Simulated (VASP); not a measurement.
# CoSi2 in VASP: relaxation of the atoms with LDA

Aim: the relaxation of the atoms of CoSi2 with LDA.

All numbers are computed with VASP 6.6.1; they aren't measurements. Logs are shortened: lines on timing, memory, paths and dates and some standing lists are left out, and cuts for length are marked.

**1. Starting point**

The cell holds a slab with vacuum, 6 atoms: a = 3.821 Å, b = 3.821 Å, c = 30.287 Å, α = 90.00°, β = 90.00°, γ = 120.00°.

The cell was built by a generator and needn't be a form met in nature.

**2. Relaxation of the atoms, LDA**

File INCAR:

```
SYSTEM = CoSi2
ALGO     = Normal         ! electronic algorithm
DIPOL    = 0.5 0.5 0.500
EDIFF    = 1E-6           ! SCF threshold, eV
EDIFFG   = -0.02          ! ionic threshold
ENCUT    = 520            ! plane-wave cutoff, eV
GGA      = CA             ! functional
IBRION   = 2              ! ionic algorithm
IDIPOL   = 3            
ISIF     = 2              ! what is computed and relaxed
ISMEAR   = 1              ! smearing method
LASPH    = .TRUE.         ! aspherical terms in the spheres
LCHARG   = .FALSE.        ! write CHGCAR
LDIPOL   = .TRUE.       
LREAL    = .FALSE.        ! projectors in reciprocal space
LWAVE    = .FALSE.        ! write WAVECAR
NELM     = 120            ! most SCF steps
NSW      = 90             ! ionic steps
PREC     = Accurate       ! precision mode
SIGMA    = 0.1            ! smearing width, eV
```

File KPOINTS:

```
k-points
0
G
  10 10 1
  0 0 0
```

File POSCAR:

```
CoSi2
1.0
    3.8205120900      0.0000000000      0.0000000000
   -1.9102560000      3.3086605700      0.0000000000
    0.0000000000      0.0000000000     30.2871184600
Si Co
4 2
Direct
    0.6666670000      0.3333330000      0.4265528200
    0.0000000000      1.0000000000      0.4755176100
    0.3333340000      0.6666660000      0.5244823900
    0.6666670000      0.3333330000      0.5734471800
    0.3333340000      0.6666660000      0.4510352100
    0.0000000000      1.0000000000      0.5489647900
```

Potentials or basis: VASP PAW LDA potentials, release 64 (Si, Co).

On the command line:

```sh
$ cat potpaw_LDA.64/Si/POTCAR potpaw_LDA.64/Co/POTCAR > POTCAR
$ mpirun -np 1 vasp_std > vasp.out
```

OUTCAR:

```text
SYSTEM = CoSi2
   EDIFF = 1E-6
   EDIFFG = -0.02
   ENCUT = 520
   GGA = CA
   IBRION = 2
   ISIF = 2
   ISMEAR = 1
   LASPH = .TRUE.
   LREAL = .FALSE.
   NELM = 120
   NSW = 90
   PREC = Accurate

 ion  position               nearest neighbor table
   1  0.667  0.333  0.427-   5 2.33   5 2.33   5 2.33   2 2.66   2 2.66   2 2.66
   2  0.000  0.000  0.476-   6 2.22   5 2.33   5 2.33   5 2.33   3 2.66   3 2.66   1 2.66   1 2.66
                             1 2.66   3 2.66
   3  0.333  0.667  0.524-   5 2.22   6 2.33   6 2.33   6 2.33   2 2.66   2 2.66   4 2.66   4 2.66
                             4 2.66   2 2.66
   4  0.667  0.333  0.573-   6 2.33   6 2.33   6 2.33   3 2.66   3 2.66   3 2.66
   5  0.333  0.667  0.451-   3 2.22   1 2.33   2 2.33   2 2.33   1 2.33   1 2.33   2 2.33
   6  0.000  0.000  0.549-   2 2.22   4 2.33   3 2.33   3 2.33   4 2.33   4 2.33   3 2.33

  LATTYP: Found a hexagonal cell.
 ALAT       =     3.8205120900
 C/A-ratio  =     7.9275023208

  Lattice vectors:

 A1 = (   3.8205120900,   0.0000000000,   0.0000000000)
 A2 = (  -1.9102560000,   3.3086605700,   0.0000000000)
 A3 = (   0.0000000000,   0.0000000000,  30.2871184600)

Analysis of symmetry for initial positions (statically):
=====================================================================
 Subroutine PRICEL returns:
 Original cell was already a primitive cell.

 Routine SETGRP: Setting up the symmetry group for a
 hexagonal supercell.

 Subroutine GETGRP returns: Found 12 space group operations
 (whereof  6 operations were pure point group operations)
 out of a pool of 24 trial point group operations.

The static configuration has the point symmetry C_3v.
 The point group associated with its full space group is D_3d.

Analysis of symmetry for dynamics (positions and initial velocities):
=====================================================================
 Subroutine PRICEL returns:
 Original cell was already a primitive cell.

 Routine SETGRP: Setting up the symmetry group for a
 hexagonal supercell.

 Subroutine GETGRP returns: Found 12 space group operations
 (whereof  6 operations were pure point group operations)
 out of a pool of 24 trial point group operations.

The dynamic configuration has the point symmetry C_3v.
 The point group associated with its full space group is D_3d.

 Subroutine INISYM returns: Found 12 space group operations
 (whereof  6 operations are pure point group operations),
 and found     1 'primitive' translations

----------------------------------------------------------------------------------------

                                     Primitive cell

  volume of cell :     382.8527

  direct lattice vectors                    reciprocal lattice vectors
     3.820512090  0.000000000  0.000000000     0.261745016  0.151118550  0.000000000
    -1.910256000  3.308660570  0.000000000     0.000000000  0.302237107  0.000000000
     0.000000000  0.000000000 30.287118460     0.000000000  0.000000000  0.033017337

  length of vectors
     3.820512090  3.820512106 30.287118460     0.302237109  0.302237107  0.033017337

  position of ions in fractional coordinates (direct lattice)
     0.666667000  0.333333000  0.426552820
     0.000000000  0.000000000  0.475517610
     0.333334000  0.666666000  0.524482390
     0.666667000  0.333333000  0.573447180
     0.333334000  0.666666000  0.451035210
     0.000000000  0.000000000  0.548964790

  ion indices of the primitive-cell ions
   primitive index   ion index
                 1           1
                 2           2
                 3           3
                 4           4
                 5           5
                 6           6

----------------------------------------------------------------------------------------

 KPOINTS: k-points

Automatic generation of k-mesh.
 Grid dimensions read from file:
 generate k-points for:   10   10    1

 Generating k-lattice:

  Cartesian coordinates                     Fractional coordinates (reciprocal lattice)
     0.026174502  0.015111855  0.000000000     0.100000000  0.000000000  0.000000000
     0.000000000  0.030223711  0.000000000     0.000000000  0.100000000  0.000000000
     0.000000000  0.000000000  0.033017337     0.000000000  0.000000000  1.000000000

  Length of vectors
     0.030223711  0.030223711  0.033017337

  Shift w.r.t. Gamma in fractional coordinates (k-lattice)
     0.000000000  0.000000000  0.000000000

 Subroutine IBZKPT returns following result:
 ===========================================

 Found     14 irreducible k-points:

 Following reciprocal coordinates:
            Coordinates               Weight
  0.000000  0.000000  0.000000      1.000000
  0.100000 -0.000000  0.000000      6.000000
  0.200000 -0.000000  0.000000      6.000000
  0.300000 -0.000000  0.000000      6.000000
  0.400000 -0.000000  0.000000      6.000000
  0.500000 -0.000000  0.000000      3.000000
  0.100000  0.100000  0.000000      6.000000
  0.200000  0.100000  0.000000     12.000000
  0.300000  0.100000  0.000000     12.000000
  0.400000  0.100000  0.000000     12.000000
  0.200000  0.200000  0.000000      6.000000
  0.300000  0.200000  0.000000     12.000000
  0.400000  0.200000  0.000000      6.000000
  0.300000  0.300000  0.000000      6.000000
   k-points           NKPTS =     14   k-points in BZ     NKDIM =     14   number of bands    NBANDS=     21
   number of dos      NEDOS =    301   number of ions     NIONS =      6
   total plane-waves  NPLWV = 188160
   dimension x,y,z NGX =    28 NGY =   28 NGZ =  240
   dimension x,y,z NGXF=    56 NGYF=   56 NGZF=  480
   ions per type =               4   2
   NGX,Y,Z   is equivalent  to a cutoff of  12.18, 12.18, 13.17 a.u.
   NGXF,Y,Z  is equivalent  to a cutoff of  24.37, 24.37, 26.35 a.u.
 SYSTEM =  CoSi2
   PREC   = accura    normal or accurate (medium, high low for compatibility)
   ISTART =      0    job   : 0-new  1-cont  2-samecut
   ICHARG =      2    charge: 1-file 2-atom 10-const
   ISPIN  =      1    spin polarized calculation?
   LNONCOLLINEAR =      F non collinear calculations
   LSORBIT =      F    spin-orbit coupling
   LASPH  =      T    aspherical Exc in radial PAW
   ENCUT  =  520.0 eV  38.22 Ry    6.18 a.u.   7.10  7.10 56.31*2*pi/ulx,y,z
   NELM   =    120;   NELMIN=  2; NELMDL= -5     # of ELM steps
   EDIFF  = 0.1E-05   stopping-criterion for ELM
   LREAL  =      F    real-space projection
   EDIFFG = -.2E-01   stopping-criterion for IOM
   NSW    =     90    number of steps for IOM
   IBRION =      2    ionic relax: 0-MD 1-quasi-New 2-CG
   NFREE  =      1    steps in history (QN), initial steepest desc. (CG)
   ISIF   =      2    stress and relaxation
   ISYM   =      2    0-nonsym 1-usesym 2-fastsym
   POTIM  = 0.5000    time-step for ionic-motion
   TEBEG  =    0.0;   TEEND  =   0.0 temperature during run
   PSTRESS=    0.0 pullay stress
   NELECT =      34.0000    total number of electrons
   NUPDOWN=      -1.0000    fix difference up-down
   EMIN   =  10.00;   EMAX   =-10.00  energy-range for DOS
   EFERMI =   0.00;   METHOD = LEGACY
   ISMEAR =     1;   SIGMA  =   0.10  broadening in eV -4-tet -1-fermi 0-gaus
   EFERMI_NEDOS =   21; number of points for ismear=-14 and -15
   IALGO  =     38    algorithm
   IMIX   =      4    mixing-type and parameters
     AMIX     =   0.40;   BMIX     =  1.00
     AMIX_MAG =   1.60;   BMIX_MAG =  1.00
  volume/ion in A,a.u.               =      63.81       430.60
  Fermi-wavevector in a.u.,A,eV,Ry     =   0.730394  1.380245  7.258374  0.533475
  Thomas-Fermi vector in A             =   1.822353
   LORBIT       =      0    0 simple, 1 ext, 2 COOP (PROOUT), +10 PAW based schemes
   GGA     = CA    functional components
   LHFCALC =     F    Hartree Fock is set to
   AEXX    =    0.0000 exact exchange contribution
   IVDW    =     0    specifies the selected vdW correction
   LEPSILON=     F    determine dielectric tensor
   LRPA    =     F    only Hartree local field effects (RPA)
 conjugate gradient relaxation of ions
 non-spin polarized calculation
 Methfessel and Paxton  Order N= 1 SIGMA  =   0.10
  energy-cutoff  :      520.00
  volume of cell :      382.85
 maximum number of plane-waves:     10371
   NGX = 15   NGY = 15   NGZ =113

 dipolmoment           0.000000      0.000000      0.000000 electrons x Angstroem

--------------------------------------- Ionic step        1  -------------------------------------------

 number of electron      33.9999999 magnetization

 Free energy of the ion-electron system (eV)
  ---------------------------------------------------
  ext. energy  EPLUGINS =         0.00000000
  ---------------------------------------------------
  free energy    TOTEN  =       -40.95680925 eV

  energy without entropy =      -40.95806530  energy(sigma->0) =      -40.95722794

------------------------ aborting loop because EDIFF is reached ----------------------------------------

  FORCE on cell =-STRESS in cart. coord.  units (eV):
  Direction    XX          YY          ZZ          XY          YZ          ZX
  --------------------------------------------------------------------------------------
  -------------------------------------------------------------------------------------
  Total       -7.1912053     -7.1912055     -0.4114012     -0.0000001      0.0000000      0.0000000
  in kB      -30.0940419    -30.0940427     -1.7216480     -0.0000004      0.0000000      0.0000000
  external PRESSURE =     -20.6365775 kB  Pullay stress =       0.0000000 kB
[... 227 lines left out ...]
--------------------------------------- Ionic step        7  -------------------------------------------

 number of electron      33.9999997 magnetization

 dipolmoment           0.000000      0.000000     -0.000001 electrons x Angstroem

 Free energy of the ion-electron system (eV)
  ---------------------------------------------------
  ext. energy  EPLUGINS =         0.00000000
  ---------------------------------------------------
  free energy    TOTEN  =       -41.05966641 eV

  energy without entropy =      -41.05817706  energy(sigma->0) =      -41.05916996

 E-fermi :  -2.2528     XC(G=0):  -3.0104

 val. band max:       -2.2891325144   @ k =   0.4000   0.1000   0.0000
 cond. band min:      -2.2059783324   @ k =   0.2000  -0.0000   0.0000
 fundamental gap:      0.0831541820
 Fermi energy:        -2.2527612921

 k-point     1 :       0.0000    0.0000    0.0000
  band No.  band energies     occupation
      1     -14.8116      2.00000
      2     -12.7475      2.00000
      3      -9.0261      2.00000
      4      -6.2093      2.00000
      5      -6.2093      2.00000
      6      -5.9825      2.00000
[... 325 lines left out ...]
     20      -0.9227     -0.00000
     21       1.5833      0.00000

------------------------ aborting loop because EDIFF is reached ----------------------------------------

 vacuum level on the upper side and lower side of the slab       (xc-potential included)        -0.164        -0.164

  FORCE on cell =-STRESS in cart. coord.  units (eV):
  Direction    XX          YY          ZZ          XY          YZ          ZX
  --------------------------------------------------------------------------------------
  -------------------------------------------------------------------------------------
  Total       -5.5434840     -5.5434841     -0.0202585     -0.0000001      0.0000000      0.0000000
  in kB      -23.1985920    -23.1985926     -0.0847784     -0.0000003      0.0000000      0.0000000
  external PRESSURE =     -15.4939877 kB  Pullay stress =       0.0000000 kB
[... 21 lines left out ...]
  FREE ENERGIE OF THE ION-ELECTRON SYSTEM (eV)
  ---------------------------------------------------
  free  energy   TOTEN  =       -41.0596664140 eV

  energy  without entropy=      -41.0581770641  energy(sigma->0) =      -41.05916996

 reached required accuracy - stopping structural energy minimisation

 vacuum level on the upper side and lower side of the slab         2.920         2.920
```

Wall time 6.1 min (1 thread of Intel Xeon 6975P-C (Granite Rapids), shared host); peak memory 0.4 GiB.

Results:

```yaml
Free_energy: -41.0597 eV
Energy_gained_by_relaxing: 17.1 meV/atom
Ionic_steps: 7
Largest_force_after_relaxing: 0.018 eV/Å
Band_gap_on_the_k_mesh: none (metal or under the smearing width)
```

Forces on the atoms (eV/Å):
```
Si   0.000  0.000  0.006
Si   0.000  0.000 -0.018
Si   0.000  0.000  0.018
Si   0.000  0.000 -0.006
Co   0.000  0.000 -0.006
Co   0.000  0.000  0.006
```

Step by step:
| step | energy change (eV) | largest force (eV/Å) | pressure (GPa) |
| --- | --- | --- | --- |
| 1 | 0.0000 | 0.7836 | -2.06 |
| 2 | -0.0766 | 0.3335 | -2.11 |
| 3 | -0.0787 | 0.2506 | -2.08 |
| 4 | -0.0885 | 0.1930 | -1.98 |
| 5 | -0.1023 | 0.0603 | -1.59 |
| 6 | -0.1024 | 0.0535 | -1.55 |
| 7 | -0.1029 | 0.0183 | -1.55 |

Final structure:
```yaml
crystal:
  lattice:
    - [3.82051, 0.00000, 0.00000]
    - [-1.91026, 3.30866, 0.00000]
    - [0.00000, 0.00000, 30.28712]
  atoms:
    - { symbol: Si, position: [0.66667, 0.33333, 0.43016] }
    - { symbol: Si, position: [0.00000, 0.00000, 0.47495] }
    - { symbol: Si, position: [0.33333, 0.66667, 0.52505] }
    - { symbol: Si, position: [0.66667, 0.33333, 0.56984] }
    - { symbol: Co, position: [0.33333, 0.66667, 0.45056] }
    - { symbol: Co, position: [0.00000, 0.00000, 0.54944] }
```

Spin polarisation is off, so any magnetic state and its effect on volume and gap are missing.
